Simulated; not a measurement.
# LiMnAs: the cost of one run

Computed with an electronic-structure code (DFT PBE, scalar-relativistic, plane waves, PAW, unless a step's input says otherwise).

Spin polarisation is switched off on purpose; where the compound carries moments, volume, stiffness and gap are then not the real material's.

## (1) The starting structure

Symmetry: P4/nmm, No. 129, tetragonal system. The conventional cell has a = 4.263 Å, b = 4.263 Å, c = 6.179 Å, α = 90.00°, β = 90.00°, γ = 90.00°. Li (site symmetry -4m2) has 4 As at 2.66 Å and 4 Li at 3.01 Å as nearest neighbours. Mn (site symmetry -4m2) has 4 As at 2.60 Å as nearest neighbours. As (site symmetry 4mm) has 4 Mn at 2.60 Å and 4 Li at 2.66 Å as nearest neighbours.

Structure file:

```cif
data_structure
_symmetry_space_group_name_H-M 'P 1'
_symmetry_Int_Tables_number 1
_cell_length_a 4.2630
_cell_length_b 4.2630
_cell_length_c 6.1790
_cell_angle_alpha 90.000
_cell_angle_beta 90.000
_cell_angle_gamma 90.000
_cell_volume 112.29
loop_
_atom_site_label
_atom_site_type_symbol
_atom_site_fract_x
_atom_site_fract_y
_atom_site_fract_z
_atom_site_occupancy
Li1 Li 0.00000 0.00000 0.50000 1
Li2 Li 0.50000 0.50000 0.50000 1
Mn1 Mn 0.00000 0.00000 0.00000 1
Mn2 Mn 0.50000 0.50000 0.00000 1
As1 As 0.00000 0.50000 0.75800 1
As2 As 0.50000 0.00000 0.24200 1
```

## (2) Full relaxation

Contents of input.yaml:

```yaml
crystal:
  lattice:
    - [4.263, 0.0, 0.0]
    - [0.0, 4.263, 0.0]
    - [0.0, 0.0, 6.179]
  atoms:
    - { symbol: Li, position: [0.0, 0.0, 0.5] }
    - { symbol: Li, position: [0.5, 0.5, 0.5] }
    - { symbol: Mn, position: [0.0, 0.0, 0.0] }
    - { symbol: Mn, position: [0.5, 0.5, 0.0] }
    - { symbol: As, position: [0.0, 0.5, 0.758] }
    - { symbol: As, position: [0.5, 0.0, 0.242] }
basis:
  ecutwfc: 420
  ecutrho_ratio: 4
kpoints:
  mp_grid: { grid: [10, 10, 6] }
hamiltonian:
  xc: pbe
scf:
  occupations: { method: gaussian, width: 0.05 }
output:
  forces: true
  stress: true
  eigenvalues: true
relax:
  f_tol: 0.01
  max_steps: 60
  cell: { stress_tol: 0.04 }
```

Launch:

```console
$ dft run input.yaml --threads 2 --pin off --max-ram 5120MiB --backend cpu --events-out ev --progress --plain --runs-dir out
```

**Question.** How long does this run take on 2 threads of Arm Neoverse V2, shared host, and how much memory does it need?

About 78 s, with a peak of 0.6 GiB.
